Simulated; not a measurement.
Theory: DFT PBE, scalar-relativistic, plane waves, PAW. Settings: cutoff 420 eV, Γ-centred meshes spaced at most about 0.3 Å⁻¹, and about 0.25 Å⁻¹ or finer for metals (2π included), Gaussian smearing. No spin polarisation.

Each guess is relaxed in cell and atoms at zero pressure, on a coarse mesh first where it starts far from rest and then on a converged one. The steps can't lower the symmetry of the start, but it can rise. Energies are static (0 K, no zero-point motion).

Two unrelaxed guesses for Ta2Si2O:

A.

```yaml
crystal:
  lattice:
    - [-1.96422, 1.96422, 4.58781]
    - [1.96422, -1.96422, 4.58781]
    - [1.96422, 1.96422, -4.58781]
  atoms:
    - { symbol: Ta, position: [0.25000, 0.75000, 0.50000] }
    - { symbol: Ta, position: [0.75000, 0.25000, 0.50000] }
    - { symbol: Si, position: [0.63250, 0.63250, 0.00000] }
    - { symbol: Si, position: [0.36750, 0.36750, 0.00000] }
    - { symbol: O, position: [0.00000, 0.00000, 0.00000] }
```

B.

```yaml
crystal:
  lattice:
    - [4.05129, 0.00000, 0.00000]
    - [0.00000, 4.05129, 0.00000]
    - [0.00000, 0.00000, 4.98110]
  atoms:
    - { symbol: Ta, position: [0.00000, 0.00000, 0.41710] }
    - { symbol: Ta, position: [0.50000, 0.50000, 0.89016] }
    - { symbol: Si, position: [0.50000, 0.00000, 0.73007] }
    - { symbol: Si, position: [0.00000, 0.50000, 0.73007] }
    - { symbol: O, position: [0.50000, 0.50000, 0.37839] }
```

Question: Where do they end, and which end is lower?

Answer: B ends lower, by 0.63 eV/atom. A: I4/mmm at 14.2 Å³/atom → I4/mmm at 16.5 Å³/atom; B: P4mm at 16.4 Å³/atom → P4mm at 14.5 Å³/atom. Counting Si or Ta atoms around O (for each partner element, those within 1.25 times its shortest distance or 1.15 times the sum of covalent radii, where it is the nearest in units of that sum or under 1.3; a plus sign parts groups by distance over the sum of covalent radii), the end of A has O 2+8 and the end of B has O 1+4. The end of B holds Si–Si nets (shortest 2.35 Å); in the end of A the shortest Si–Si distance is 2.75 Å, near bonding range too. End of A. Conventional cell: a = 5.110 Å, c = 6.300 Å. Around Ta lie 4 Si at 2.56 Å; around Si lie 1 O at 1.78 Å and 4 Ta at 2.56 Å; O is surrounded by 2 Si at 1.78 Å and 8 Ta at 3.00 Å. End of B. Conventional cell: a = 3.328 Å, c = 6.525 Å. Around Ta on its first site lie 4 O at 2.38 Å and 4 Si at 2.71 Å; Si has 4 Si at 2.35 Å, 4 Ta at 2.61–2.71 Å and 2 O at 2.99 Å; around O lie 1 Ta at 2.03 Å, 4 Ta at 2.38 Å and 4 Si at 2.99 Å; 1 more site not described.

Ends held by symmetry can be saddle points. Spin–orbit coupling, which can matter for Ta, is left out.
